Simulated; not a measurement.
Start of a relaxation of AlBP₂:

```
Al B P
1.0
     3.55250    0.00000    0.00000
     0.00000    3.55250    0.00000
     0.00000    0.00000    5.02400
Al B P
1 1 2
Direct
  0.00000 0.00000 0.00000
  0.50000 0.50000 0.50000
  0.00000 0.50000 0.75000
  0.50000 0.00000 0.25000
```

All numbers below come from an electronic-structure code, DFT PBE, scalar-relativistic, plane waves, PAW. Cutoff 420 eV, Gaussian smearing, Γ-centred meshes. Cell and atoms relax first on a coarse mesh and then on a converged one. In between, the cell is made exact in the group found at 0.06 Å. The steps can't lower the symmetry of their start. No spin polarisation.

A guess keeps its type if space group and coordination stay and the shape of the cell changes little (axis ratios within about 15 %, angles within 6°); the volume may change.

Q: Does this structure survive the relaxation?

A: It keeps its type. The symmetry stays P-4m2 (No. 115). The volume per atom grows by 1.2 %, from 15.9 to 16.0 Å³. The shortest distance goes from 2.18 Å (Al–P and B–P) to 2.06 Å (B–P). The ratio c/a of the conventional cell changes by a factor of 1.06. Counting neighbours within 15 % of an atom's shortest distance, the start has Al 4, B 4, P 4 and the end Al 4, B 4, P 4.

Energies over the elements count from the elements' standard structures at the same level, with no fitted energy shifts. The references include black phosphorus.

Q: At what energy does it end?

A: −0.268 eV/atom. It lies below the elements, which doesn't yet make it stable against other compounds or structures.

The last run used an 8×8×6 mesh (in the run's order of axes) for its 4-atom cell and Gaussian smearing of 0.02 eV. The reference form of P is held partly by dispersion forces, which this level lacks. A structure relaxed within its symmetry needn't be a true minimum.

Wall time of the runs with 4 atoms in the input, where recorded: PBE single point, 3 s; PBE cell relaxation (2 runs), 22 to 24 s each. They ran on one thread of AMD EPYC 7R43 (Zen 3). Launch command: `dft run input.yaml --threads 1 --pin off --max-ram 2560MiB --backend cpu --events-out ev --progress --plain --runs-dir out`. Each time covers all that its run computed. The hosts were shared with other jobs. The program was a development build.
